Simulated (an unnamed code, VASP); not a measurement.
## Two plane-wave programs on H5NF2

```xyz
32
Lattice="8.4080 0.0000 0.0000 0.0000 3.6700 0.0000 0.0000 0.0000 8.1630" Properties=species:S:1:pos:R:3 pbc="T T T"
H     4.2040    0.0000    0.0000
H     0.0000    0.0000    4.0815
H     0.0000    0.0000    0.0000
H     4.2040    0.0000    4.0815
H     6.6834    2.6284    6.8821
H     5.9286    2.6284    5.3624
H     6.6834    1.0416    1.2809
H     5.9286    1.0416    2.8006
H     1.7246    1.0416    1.2809
H     2.4794    1.0416    2.8006
H     1.7246    2.6284    6.8821
H     2.4794    2.6284    5.3624
H     5.5461    1.4280    6.5057
H     7.0659    1.4280    5.7388
H     5.5461    2.2420    1.6573
H     7.0659    2.2420    2.4242
H     2.8619    2.2420    1.6573
H     1.3421    2.2420    2.4242
H     2.8619    1.4280    6.5057
H     1.3421    1.4280    5.7388
N     6.3060    2.0263    6.1223
N     6.3060    1.6437    2.0408
N     2.1020    1.6437    2.0408
N     2.1020    2.0263    6.1223
F     7.2621    0.0000    0.0000
F     5.3499    0.0000    4.0815
F     1.1459    0.0000    0.0000
F     3.0581    0.0000    4.0815
F     0.0000    0.4611    5.1337
F     4.2040    0.4611    7.1108
F     0.0000    3.2089    3.0293
F     4.2040    3.2089    1.0522
```

Alike in both runs: task electric field gradients; functional r2SCAN; k mesh 3 × 6 × 3; occupations fermi-dirac, width 0.02 eV; no spin polarisation.

|  | VASP | unnamed code |
| --- | --- | --- |
| version | VASP 6.6.1 | unnamed code |
| potentials or method | VASP PAW PBE potentials, release 64 (H, N, F) | plane-wave PAW, scalar-relativistic |
| plane-wave cutoff (eV) | 520 | 500 |
| valence electrons in the cell | 96 | 96 |

The unnamed code gave:

| Property | Result |
| --- | --- |
| gap on the k mesh at the Fermi level (eV) | 7.62 |
| pressure (GPa) | -2.3 |
| largest component of the traceless stress (GPa) | 0.34 |
| rms of the force components (eV/Å) | 0.159 |
| Vzz of the field gradient on the site that differs most (V/Å²) | 7.0 |

Q: Which values does VASP return?

A: gap on the k mesh at the Fermi level (eV): 7.62; pressure (GPa): -2.5; largest component of the traceless stress (GPa): 0.19; rms of the force components (eV/Å): 0.121; Vzz of the field gradient on the site that differs most (V/Å²): 8.0.

Atom by atom the forces differ by 0.041 eV/Å (rms over components). The functional is the same, so the differences come from potentials, cutoffs and numerics.

Caveats: the PAW data sets were made with another functional, which shifts forces and pressure a little (VASP); an odd mesh through Γ misses points on the zone boundary, where band edges often lie. r2SCAN opens gaps a little over a GGA but as a rule still falls short of measured ones.

Run times:

|  | VASP | unnamed code |
| --- | --- | --- |
| wall time | not given | 58 s |
| run on | 1 core | 1 thread |
| processor | AMD EPYC 9R45 (Zen 5) | Arm Neoverse V2 |
| launch command | `mpirun -np 1 vasp_std > vasp.out` | `dft run input.yaml --threads 1 --pin off --max-ram 2560MiB --backend cpu --events-out ev --progress --plain --runs-dir out` |

Each time is that of a single run on a shared host, so it is rough. A run may also have computed things that aren't shown. The unnamed code was a development build. These times show the scale of the cost.
